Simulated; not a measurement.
## KPt: convergence with smearing width

Input of the first run (smearing width 0.3 eV); the others differ in this setting and in those tied to it:

input.yaml

```yaml
crystal:
  lattice:
    - [0.0, 2.81169603, 2.81169603]
    - [2.81169603, 0.0, 2.81169603]
    - [2.81169603, 2.81169603, 0.0]
  atoms:
    - { symbol: K, position: [0.0, 0.0, 0.0] }
    - { symbol: Pt, position: [0.5, 0.5, 0.5] }
hamiltonian:
  xc: pbesol
  pseudopotentials: { kind: paw_fr }
magnetization:
  noncollinear: true
  spin_orbit: true
kpoints:
  mp_grid: { grid: [7, 7, 7] }
scf:
  occupations: { method: gaussian, width: 0.3 }
output:
  forces: true
  stress: true
  eigenvalues: true
```

Potentials or basis: built-in PAW.

Command:

```bash
$ dft run input.yaml --threads 2 --pin off --max-ram 5632MiB --backend cpu --events-out ev --progress --plain --runs-dir out
```

The cell was built by a generator and needn't be a form met in nature.

Hardware: 2 threads of Arm Neoverse V2, with other jobs on the host.

The values tried are 0.3 eV, 0.2 eV, 0.15 eV, 0.1 eV, 0.05 eV, 0.025 eV, 0.01 eV, 0.005 eV, loosest first. From which on does the pressure stay within 0.1 GPa of the tightest run that finished?

From 0.1 eV on.

| smearing width | energy less the tightest run, at zero smearing (meV/atom) | pressure (GPa) | SCF cycles | CPU time (s) | peak memory (GiB) |
| --- | --- | --- | --- | --- | --- |
| 0.3 eV | -3.50 | 11.34 | 9 | 5 | 0.41 |
| 0.2 eV | -2.20 | 10.98 | 9 | 5 | 0.41 |
| 0.15 eV | -1.35 | 10.85 | 9 | 4.9 | 0.41 |
| 0.1 eV | -0.63 | 10.74 | 9 | 4.9 | 0.41 |
| 0.05 eV | -0.30 | 10.67 | 9 | 5 | 0.41 |
| 0.025 eV | -0.24 | 10.66 | 9 | 4.9 | 0.41 |
| 0.01 eV | -0.06 | 10.66 | 9 | 4.9 | 0.4 |
| 0.005 eV | 0.00 | 10.67 | 10 | 5.3 | 0.41 |

Against the tightest run, the energy stays within 1 meV/atom from 0.1 eV on. Narrower smearing needs a denser k mesh, so at a fixed mesh the narrowest width isn't the most accurate. The tightest run that finished is the yardstick and may itself not be fully converged.

Caveat, for the tightest run too: the PAW data sets come from PBE, with cores solved anew for the run's functional, which leaves a small shift of forces and pressure.
